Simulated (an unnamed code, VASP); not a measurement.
# GaN in VASP and in the unnamed code

```
Ga N
1.0
     3.20666    0.00000    0.00000
    -1.60333    2.77705    0.00000
     0.00000    0.00000   32.60000
Ga N
2 2
Direct
  0.33333 0.66667 0.44939
  0.33333 0.66667 0.55061
  0.66667 0.33333 0.44939
  0.00000 0.00000 0.55061
```

Alike in both runs: task relaxation of the atoms; functional PBE; dispersion D3(BJ); k mesh 12 × 12 × 1; occupations gaussian, width 0.02 eV; no spin polarisation.

|  | VASP | unnamed code |
| --- | --- | --- |
| version | VASP 6.6.1 | unnamed code |
| potentials or method | VASP PAW PBE potentials, release 64 (Ga_d, N) | scalar-relativistic, plane waves, PAW |
| plane-wave cutoff (eV) | 520 | 420 |
| valence electrons in the cell | 36 | 36 |

```csv
,VASP,unnamed code,unnamed code less VASP
"gap on the k mesh at the Fermi level, each at its own relaxed structure (eV)",1.84,1.84,-0.002
energy change over the relaxation (meV/atom),-4,-4,-0.1
```

The unnamed code warned: «stress_scf_threshold_loose».
